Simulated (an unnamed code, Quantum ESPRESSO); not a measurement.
# H-CC-Cl chair, 1 layer in a field-effect set-up, part 2 of 8

How rigid are the bands of H-CC-Cl chair, 1 layer under field-effect doping?

Quantum ESPRESSO 7.5; plane-wave DFT, PBE, GBRV ultrasoft pseudopotentials; geometry by the unnamed code with PAW datasets.

So far: The starting structure; Relaxation with the unnamed code.

## 3. Self-consistent run: neutral sheet, no gate

The neutral sheet is the reference for densities and bands.

Level of this step: plane-wave DFT, PBE, GBRV ultrasoft pseudopotentials (Quantum ESPRESSO 7.5).

g0.in

```
&control
  prefix = 'g0'
  outdir = './out'
  pseudo_dir = './pseudo'
  calculation = 'scf'
  tprnfor = .true.
  tefield = .true.
  dipfield = .true.
/
&system
  ibrav = 0
  nat = 4
  ntyp = 3
  ecutwfc = 40
  ecutrho = 200
  occupations = 'smearing'
  smearing = 'fd'
  degauss = 0.004
  edir = 3
  emaxpos = 0.216737
  eopreg = 0.01
  eamp = 0.0
  nbnd = 14
/
&electrons
  conv_thr = 1e-07
  mixing_beta = 0.4
  electron_maxstep = 120
  mixing_mode = 'local-TF'
/
ATOMIC_SPECIES
  Cl  35.4500  cl_pbe_v1.4.uspp.F.UPF
  C   12.0110  c_pbe_v1.2.uspp.F.UPF
  H   1.0080  h_pbe_v1.4.uspp.F.UPF
CELL_PARAMETERS angstrom
  2.75991045959236 0.00000000000000 0.00000000000000
  -1.37995522979618 2.39015257017737 0.00000000000000
  0.00000000000000 0.00000000000000 25.35666666670000
ATOMIC_POSITIONS crystal
  Cl  0.666666666667 0.333333333333 0.434681394314
  C   0.666666666667 0.333333333333 0.504222387655
  C   0.333333333333 0.666666666667 0.522752951209
  H   0.333333333333 0.666666666667 0.566343792722
K_POINTS automatic
  18 18 1 0 0 0
```

Run with:

```
$ OMP_NUM_THREADS=1 mpirun -n 4 pw.x -nk 4 -in g0.in > g0.out
```

What it wrote:

```text
Program PWSCF v.7.5 starts
[citation notice left out]

     Parallel version (MPI & OpenMP), running on       4 processor cores
     Number of MPI processes:                 4
     Threads/MPI process:                     1

     MPI processes distributed on     1 nodes
[...]
Current dimensions of program PWSCF are:
     Max number of different atomic species (ntypx) = 10
     Max number of k-points (npk) =  40000
     Max angular momentum in pseudopotentials (lmaxx) =  4
     Presently no symmetry can be used with electric field

     K-points division:     npool     =       4
     Subspace diagonalization in iterative solution of the eigenvalue problem:
     a serial algorithm will be used

     G-vector sticks info
     --------------------
     sticks:   dense  smooth     PW     G-vecs:    dense   smooth      PW
     Sum         379     301    109                54065    38725    8203

     Using Slab Decomposition

     bravais-lattice index     =            0
     lattice parameter (alat)  =       5.2155  a.u.
     unit-cell volume          =    1128.7802 (a.u.)^3
     number of atoms/cell      =            4
     number of atomic types    =            3
     number of electrons       =        16.00
     number of Kohn-Sham states=           14
     kinetic-energy cutoff     =      40.0000  Ry
     charge density cutoff     =     200.0000  Ry
     scf convergence threshold =      1.0E-07
     mixing beta               =       0.4000
     number of iterations used =            8  local-TF  mixing
     Exchange-correlation=  SLA  PW   PBX  PBC
                           (   1   4   3   4   0   0   0)

     celldm(1)=   5.215475  celldm(2)=   0.000000  celldm(3)=   0.000000
     celldm(4)=   0.000000  celldm(5)=   0.000000  celldm(6)=   0.000000

     crystal axes: (cart. coord. in units of alat)
               a(1) = (   1.000000   0.000000   0.000000 )
               a(2) = (  -0.500000   0.866025   0.000000 )
               a(3) = (   0.000000   0.000000   9.187496 )

     reciprocal axes: (cart. coord. in units 2 pi/alat)
               b(1) = (  1.000000  0.577350 -0.000000 )
               b(2) = (  0.000000  1.154701  0.000000 )
               b(3) = (  0.000000 -0.000000  0.108844 )

     PseudoPot. # 1 for Cl read from file:
     ./pseudo/cl_pbe_v1.4.uspp.F.UPF
     Pseudo is Ultrasoft + core correction, Zval =  7.0
     Generated by new atomic code, or converted to UPF format
     Using radial grid of  909 points,  6 beta functions with:
                l(1) =   0
                l(2) =   0
                l(3) =   1
                l(4) =   1
                l(5) =   2
                l(6) =   2
     Q(r) pseudized with  8 coefficients,  rinner =    1.300   1.300   1.300
                                                       1.300   1.300

     PseudoPot. # 2 for C  read from file:
     ./pseudo/c_pbe_v1.2.uspp.F.UPF
     Pseudo is Ultrasoft + core correction, Zval =  4.0
     Generated by new atomic code, or converted to UPF format
     Using radial grid of  721 points,  4 beta functions with:
                l(1) =   0
                l(2) =   0
                l(3) =   1
                l(4) =   1
     Q(r) pseudized with  8 coefficients,  rinner =    1.100   1.100   1.100

     PseudoPot. # 3 for H  read from file:
     ./pseudo/h_pbe_v1.4.uspp.F.UPF
     Pseudo is Ultrasoft, Zval =  1.0
     Generated by new atomic code, or converted to UPF format
     Using radial grid of  615 points,  2 beta functions with:
                l(1) =   0
                l(2) =   0
     Q(r) pseudized with  8 coefficients,  rinner =    0.700

     atomic species   valence    mass     pseudopotential
     Cl                7.00    35.45000     Cl( 1.00)
     C                 4.00    12.01100     C ( 1.00)
     H                 1.00     1.00800     H ( 1.00)

     No symmetry found

   Cartesian axes

     site n.     atom                  positions (alat units)
         1        Cl     tau(   1) = (   0.5000000   0.2886751   3.9936336  )
         2        C      tau(   2) = (   0.5000000   0.2886751   4.6325412  )
         3        C      tau(   3) = (  -0.0000000   0.5773503   4.8027907  )
         4        H      tau(   4) = (  -0.0000000   0.5773503   5.2032814  )

     number of k points=   164  Fermi-Dirac smearing, width (Ry)=  0.0040

     Number of k-points >= 100: set verbosity='high' to print them.

     Dense  grid:    54065 G-vectors     FFT dimensions: (  24,  24, 216)

     Smooth grid:    38725 G-vectors     FFT dimensions: (  24,  24, 200)

     Initial potential from superposition of free atoms

     starting charge      15.9999, renormalised to      16.0000

     negative rho (up, down):  1.547E-02 0.000E+00

     Adding external electric field

     Computed dipole along edir(3) :
        Dipole                0.0001 Ry au,          0.0004 Debye
        Dipole field          0.0000 Ry au,

        Potential amp.       -0.0001 Ry
        Total length         47.4380 bohr

     Starting wfcs are   13 randomized atomic wfcs +    1 random wfcs

     Self-consistent Calculation

     iteration #  1     ecut=    40.00 Ry     beta= 0.40
     Davidson diagonalization with overlap
     ethr =  1.00E-02,  avg # of iterations =  7.4

     negative rho (up, down):  1.536E-02 0.000E+00

     Adding external electric field

     Computed dipole along edir(3) :
        Dipole               -0.0280 Ry au,         -0.0712 Debye
        Dipole field         -0.0003 Ry au,

        Potential amp.        0.0296 Ry
        Total length         47.4380 bohr

     total energy              =     -57.34161256 Ry
     estimated scf accuracy    <       0.20597242 Ry

     iteration #  2     ecut=    40.00 Ry     beta= 0.40
[...]
negative rho (up, down):  1.566E-02 0.000E+00

[...]
Dipole               -0.0973 Ry au,         -0.2474 Debye
[...]
total energy              =     -57.30747891 Ry
     estimated scf accuracy    <       0.10485748 Ry

     iteration #  3     ecut=    40.00 Ry     beta= 0.40
[...]
negative rho (up, down):  1.530E-02 0.000E+00

[...]
Dipole               -0.0444 Ry au,         -0.1129 Debye
[...]
total energy              =     -57.31007757 Ry
     estimated scf accuracy    <       0.00224662 Ry

     iteration #  9     ecut=    40.00 Ry     beta= 0.40
[...]
negative rho (up, down):  1.836E-02 0.000E+00

[...]
Dipole                0.0695 Ry au,          0.1767 Debye
[...]
total energy              =     -57.30926281 Ry
     estimated scf accuracy    <       0.00153652 Ry

     iteration # 10     ecut=    40.00 Ry     beta= 0.40
[...]
negative rho (up, down):  1.830E-02 0.000E+00

[...]
Dipole                0.0843 Ry au,          0.2142 Debye
[...]
total energy              =     -57.30921080 Ry
     estimated scf accuracy    <       0.00073261 Ry

     iteration # 11     ecut=    40.00 Ry     beta= 0.40
[...]
negative rho (up, down):  2.017E-02 0.000E+00

[...]
Dipole                0.1182 Ry au,          0.3004 Debye
[...]
total energy              =     -57.30924265 Ry
     estimated scf accuracy    <       0.00030317 Ry

     iteration # 12     ecut=    40.00 Ry     beta= 0.40
[...]
negative rho (up, down):  1.784E-02 0.000E+00

[...]
Dipole                0.0924 Ry au,          0.2350 Debye
[...]
total energy              =     -57.30914856 Ry
     estimated scf accuracy    <       0.00026749 Ry

     iteration # 13     ecut=    40.00 Ry     beta= 0.40
[...]
negative rho (up, down):  2.319E-02 0.000E+00

[...]
Dipole                0.1987 Ry au,          0.5050 Debye
[...]
total energy              =     -57.30948724 Ry
     estimated scf accuracy    <       0.00012034 Ry

     iteration # 14     ecut=    40.00 Ry     beta= 0.40
[...]
negative rho (up, down):  1.473E-02 0.000E+00

[...]
Dipole                0.0462 Ry au,          0.1173 Debye
[...]
total energy              =     -57.29911462 Ry
     estimated scf accuracy    <       0.06290119 Ry

[...]
iteration # 20     ecut=    40.00 Ry     beta= 0.40
[...]
negative rho (up, down):  1.474E-02 0.000E+00

[...]
Dipole                0.1122 Ry au,          0.2852 Debye
[...]
total energy              =     -57.30913692 Ry
     estimated scf accuracy    <       0.00015556 Ry

     iteration # 21     ecut=    40.00 Ry     beta= 0.40
[...]
negative rho (up, down):  1.475E-02 0.000E+00

[...]
Dipole                0.1148 Ry au,          0.2918 Debye
[...]
total energy              =     -57.30913567 Ry
     estimated scf accuracy    <       0.00006345 Ry

     iteration # 22     ecut=    40.00 Ry     beta= 0.40
[...]
negative rho (up, down):  1.476E-02 0.000E+00

[...]
Dipole                0.1218 Ry au,          0.3097 Debye
[...]
total energy              =     -57.30913236 Ry
     estimated scf accuracy    <       0.00005096 Ry

     iteration # 23     ecut=    40.00 Ry     beta= 0.40
[...]
negative rho (up, down):  1.488E-02 0.000E+00

[...]
Dipole                0.1405 Ry au,          0.3572 Debye
[...]
total energy              =     -57.30913512 Ry
     estimated scf accuracy    <       0.00002737 Ry

     iteration # 24     ecut=    40.00 Ry     beta= 0.40
[...]
negative rho (up, down):  1.491E-02 0.000E+00

[...]
Dipole                0.1422 Ry au,          0.3614 Debye
[...]
total energy              =     -57.30913785 Ry
     estimated scf accuracy    <       0.00000022 Ry

     iteration # 25     ecut=    40.00 Ry     beta= 0.40
[...]
negative rho (up, down):  1.489E-02 0.000E+00

[...]
Dipole                0.1417 Ry au,          0.3601 Debye
[...]
total energy              =     -57.30913815 Ry
     estimated scf accuracy    <       0.00000057 Ry

     iteration # 26     ecut=    40.00 Ry     beta= 0.40
[...]
negative rho (up, down):  1.487E-02 0.000E+00

[...]
Dipole                0.1413 Ry au,          0.3592 Debye
[...]
total energy              =     -57.30913817 Ry
     estimated scf accuracy    <       0.00000014 Ry

     iteration # 27     ecut=    40.00 Ry     beta= 0.40
[...]
negative rho (up, down):  1.487E-02 0.000E+00

[...]
Dipole                0.1409 Ry au,          0.3581 Debye
[...]
End of self-consistent calculation

     Number of k-points >= 100: set verbosity='high' to print the bands.

     the Fermi energy is     0.7100 ev

!    total energy              =     -57.30913818 Ry
     estimated scf accuracy    <       0.00000003 Ry
     smearing contrib. (-TS)   =      -0.00000996 Ry
     internal energy E=F+TS    =     -57.30912822 Ry

     The total energy is F=E-TS. E is the sum of the following terms:
     one-electron contribution =    -755.67367296 Ry
     hartree contribution      =     381.35766181 Ry
     xc contribution           =     -17.33050454 Ry
     ewald contribution        =     334.33716652 Ry
     electric field correction =       0.00022095 Ry

     convergence has been achieved in  27 iterations

     negative rho (up, down):  1.487E-02 0.000E+00

     Forces acting on atoms (cartesian axes, Ry/au):

     atom    1 type  1   force =    -0.00000004   -0.00000002   -0.00001586
     atom    2 type  2   force =    -0.00000002   -0.00000001    0.00004867
     atom    3 type  2   force =     0.00000010    0.00000003   -0.00533977
     atom    4 type  3   force =    -0.00000003    0.00000000    0.00530696

     Total force =     0.007529     Total SCF correction =     0.000543

[...]
=------------------------------------------------------------------------------=
   JOB DONE.
=------------------------------------------------------------------------------=
[key lines of the parts left out:]
Dipole field          0.0016 Ry au,
```

This step gave:

```
free energy                          : -779.7305 eV
energy at zero smearing              : -779.7305 eV
Fermi energy                         : 0.71 eV
dipole along the normal              : 0.07455 e·Å
valence top, on the run's zero       : 0.4334 eV
conduction bottom, on the run's zero : 0.9538 eV
gap by band count                    : 0.5203 eV
```

The run needed 27 iterations to bring the estimated error under 1e-07 Ry.

## 4. Valence density

plot_num = 0 writes the valence density.

g0.rho.in

```
&inputpp
  prefix = 'g0'
  outdir = './out'
  filplot = 'g0.rho.dat'
  plot_num = 0
/
```

Run with:

```
$ OMP_NUM_THREADS=1 mpirun -n 4 pp.x -in g0.rho.in > g0.rho.out
```

What it wrote:

```text
[banner, memory and clock lines left out]
Program POST-PROC v.7.5 starts

          URL

     ./out/g0.save/

     IMPORTANT: XC functional enforced from input :
     Exchange-correlation= PBE
                           (   1   4   3   4   0   0   0)
     Any further DFT definition will be discarded
     Please, verify this is what you really want

     negative rho (up, down):  1.487E-02 0.000E+00

     Adding external electric field

     Computed dipole along edir(3) :
        Dipole                0.1409 Ry au,          0.3581 Debye
        Dipole field          0.0016 Ry au,

        Potential amp.       -0.1488 Ry
        Total length         47.4380 bohr

     Calling punch_plot, plot_num =   0
     Writing data to file  g0.rho.dat
     Message from routine chdens:
     namelist plot not found or invalid, exiting
```

This step gave:

* electrons by integration: 16.00 e

Mean over planes. Valence density, planar mean against z:

```tsv
z (Å)	valence density, planar mean (e/Å³)
8.0	7.4e-5
8.5	4.5e-4
9.0	0.00286
9.5	0.0185
10.0	0.121
10.5	0.529
11.0	0.728
11.5	0.578
12.0	0.320
12.5	0.543
13.0	0.912
13.5	0.594
14.0	0.299
14.5	0.165
15.0	0.0363
15.5	0.00716
16.0	0.00155
16.5	3.6e-4
17.0	9.4e-5
17.5	2.8e-5
```

Valence density in the ca plane at fractional y = 0.333, with atoms of Cl and C within 0.2 Å of it. It is the smooth field of the valence electrons, not physical close to the nuclei.

Ten even steps from '0' (0.0 e/Å³) to '9' (1.6 e/Å³), each cell a mean:
```
00000000000000000149963356410000000000000000
00000000000000000278796689510000000000000000
00000000000000000284198878510000000000000000
00000000000000000269995688510000000000000000
00000000000000000137752245310000000000000000
00000000000000000012211123321000000000000000
00000000000000000001110113321000000000000000
00000000000000000013321123311000000000000000
```
Columns run along c (16.0 Å, from fractional 0.15 to 0.78 of the cell), rows up along a (2.8 Å). Atoms in or near the plane, at fractional coordinates: Cl at (0.43, 0.67), C at (0.50, 0.67).

## 5. Electrostatic potential

The neutral sheet's potential is written as the reference.

g0.pot.in

```
&inputpp
  prefix = 'g0'
  outdir = './out'
  filplot = 'g0.pot.dat'
  plot_num = 11
/
```

Run with:

```
$ OMP_NUM_THREADS=1 mpirun -n 4 pp.x -in g0.pot.in > g0.pot.out
```

(Continued in part 3 of 8.)

[Logs are printed without paths, hosts, clocks, repeated set-up lines and the standing remarks that a program may print on its own settings, such as how far it seeks lower states.]

[Hosts, paths, dates, database ids (printed as entryN), source tags and the programs' standing remarks are cut or masked in the printed files.]

[Maps of the electrostatic potential energy from the unnamed code leave out the sawtooth potential of an applied field or a dipole correction, so their vacuum need not be flat; planar profiles and work functions include it.]
